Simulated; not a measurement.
Method: DFT PBE, scalar-relativistic, plane waves, PAW. All cells share a 420 eV cutoff and Γ-centred k meshes spaced at most about 0.3 Å⁻¹ (about 0.25 or finer for metals, 2π included). No spin polarisation.

All energies are static (0 K, no zero-point motion).

Task: Order these relaxed structures of GeW by energy, lowest first, with the energy over the lowest of them.
A.

```
CELL_PARAMETERS angstrom
0.00000 2.57761 2.57761
2.57761 0.00000 2.57761
2.57761 2.57761 0.00000
ATOMIC_POSITIONS crystal
Ge 0.50000 0.50000 0.50000
W 0.00000 0.00000 0.00000
```

B.

```
CELL_PARAMETERS angstrom
3.19081 0.00000 0.00000
-1.59541 2.76333 0.00000
0.00000 0.00000 7.29727
ATOMIC_POSITIONS crystal
Ge 0.33333 0.66667 0.25000
Ge 0.66667 0.33333 0.75000
W 0.00000 0.00000 0.00000
W 0.00000 0.00000 0.50000
```

C.

```
CELL_PARAMETERS angstrom
3.21195 0.00000 0.00000
-1.60598 2.78163 0.00000
0.00000 0.00000 3.60886
ATOMIC_POSITIONS crystal
Ge 0.00000 0.00000 0.00000
W 0.66667 0.33333 0.50000
```

Result: C (0 meV/atom), B (23 meV/atom), A (654 meV/atom). Forms: C tungsten carbide type, P-6m2; B P6_3/mmc; A rock salt type, Fm-3m. Counting Ge atoms around W (those within 1.25 times the shortest such distance or 1.15 times the sum of covalent radii): C has W 6; B has W 6; A has W 6. All come from invented guesses. Even the lowest of the cells shown lies +0.22 eV/atom against the elements.

The k mesh leaves some 4 meV/atom of noise in the energy of each metallic cell. Spin–orbit coupling, which can matter for W, is left out. Cells relaxed within their symmetry can be saddle points. Some structure types and database cells were kept out of the candidates from the start, so a known form may be missing.
